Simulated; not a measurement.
A relaxed cell of BeAs2O6 against its rivals

Atoms and cell were relaxed at zero pressure (0.3 % in volume from the start). The relaxed cell:

```xyz
9
Lattice="4.7363 0.0000 0.0000 -2.3682 4.1018 0.0000 0.0000 0.0000 4.2375" Properties=species:S:1:pos:R:3 pbc="T T T"
Be    0.0000    0.0000    0.0000
As    0.0000    2.7345    2.1188
As    2.3682    1.3673    2.1188
O     3.0966    0.0000    1.1013
O    -1.5483    2.6818    1.1013
O     0.8198    1.4200    1.1013
O    -0.8198    1.4200    3.1362
O     1.6397    0.0000    3.1362
O     1.5483    2.6818    3.1362
```

Space group P-31m (No. 162); conventional cell a = 4.736 Å, b = 4.736 Å, c = 4.238 Å, α = 90.00°, β = 90.00°, γ = 120.00°.

Computed with plane-wave PAW DFT: PBE, 420 eV cutoff, 6×6×5 Γ-centred mesh, fermi-dirac occupations of width 0.091 eV. Spin: none; no U, no spin-orbit coupling.

**Question.** What is its formation energy?

**Answer.** -1.256 eV an atom at 0 K against the elements' lowest computed crystals and the free molecules of gases, with no empirical correction.

**Question.** Does it lie on the convex hull?

**Answer.** Among the phases that we computed and relaxed alike, the lowest mixture with other formulas is 78 % As2O5 + 22 % BeO (shares of atoms). The cell lies 171 meV an atom above it, so it would gain by splitting into them.

The start was: a known structure type with other elements put in, at an estimated volume. An invented cell need not be a known compound.

Caveats: differences under 20 meV an atom lie within the error of meshes and cutoff; the relaxation keeps the start's symmetry, so a distorted cell may lie lower.

Cost: the run behind this (9 atoms in its input) took 60 s on 2 threads (processor not recorded). The command was `dft run input.yaml --threads 2 --pin off --max-ram 3584MiB --backend cpu --events-out ev --progress --plain --runs-dir out`. The program was a development build.
